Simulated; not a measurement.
Computed with DFT PBE, scalar-relativistic, plane waves, PAW. Settings: cutoff 420 eV, Γ-centred meshes spaced at most about 0.3 Å⁻¹, and about 0.25 Å⁻¹ or finer for metals (2π included), Gaussian smearing. No spin polarisation in the final relaxations.

These are static total energies at zero pressure.

Compare these two cells of Y₂Cl₃, each relaxed at this level.

A.

```yaml
crystal:
  lattice:
    - [5.49081, 0.00000, 0.00000]
    - [0.00000, 5.49081, 0.00000]
    - [0.00000, 0.00000, 5.15727]
  atoms:
    - { symbol: Y, position: [0.50000, 0.50000, 0.50000] }
    - { symbol: Y, position: [0.00000, 0.00000, 0.50000] }
    - { symbol: Cl, position: [0.00000, 0.50000, 0.50000] }
    - { symbol: Cl, position: [0.50000, 0.00000, 0.50000] }
    - { symbol: Cl, position: [0.00000, 0.00000, 0.00000] }
```

B.

```yaml
crystal:
  lattice:
    - [3.65780, 0.00000, 0.00000]
    - [0.00000, 3.65780, 0.00000]
    - [0.00000, 0.00000, 9.68352]
  atoms:
    - { symbol: Y, position: [0.50000, 0.00000, 0.19952] }
    - { symbol: Y, position: [0.00000, 0.50000, 0.80048] }
    - { symbol: Cl, position: [0.00000, 0.50000, 0.32167] }
    - { symbol: Cl, position: [0.50000, 0.00000, 0.67833] }
    - { symbol: Cl, position: [0.50000, 0.50000, 0.00000] }
```

Question: Which form is favoured at zero pressure, and by what margin per atom?

Answer: B is lower, by 159 meV/atom. A has space group P4/mmm (No. 123), 31.1 Å³/atom and no gap on its mesh; B has space group P-4m2 (No. 115), 25.9 Å³/atom and no gap. Counting Cl atoms around Y (those within 1.25 times the shortest such distance or 1.15 times the sum of covalent radii; a slash parts the counts of unlike sites), A has Y 4/6 and B has Y 6. In A, Y on its first site has 4 Cl at 2.75 Å; Y on its second site is surrounded by 2 Cl at 2.58 Å and 4 Cl at 2.75 Å; around Cl on a site of symmetry mmm lie 4 Y at 2.75 Å; 1 more site not described. In B, Y has 2 Cl at 2.66 Å and 4 Cl at 2.84 Å; Cl on a site of symmetry 2mm has 4 Y at 2.84 Å; Cl on a site of symmetry -4m2 has 4 Y at 2.66 Å. Both come from invented guesses. A third cell relaxed alike, in P6_3/mmc, lies 109 meV/atom below the lower of the two.

No dispersion correction is applied, so the spacing and binding between layers, chains or molecules are poorly described (P-4m2), and this can change margins and order among such cells. In P4/mmm, P-4m2 an odd number of electrons in the primitive cell allows no gap without spin; a larger cell or a magnetic state could open one. A magnetic state wasn't ruled out in cells without spin, among them P4/mmm. Cells relaxed within their symmetry can be saddle points.

Time and hardware: 3 of the runs behind this (PBE cell relaxation; inputs of 5 to 10 atoms) needed 38 s to 3 min of wall time each, on one thread of Intel Xeon Platinum 8488C (Sapphire Rapids). Launch command: `dft run input.yaml --threads 1 --pin off --max-ram 2560MiB --backend cpu --events-out ev --progress --plain --runs-dir out`. The hosts were shared with other jobs. The program was a development build.
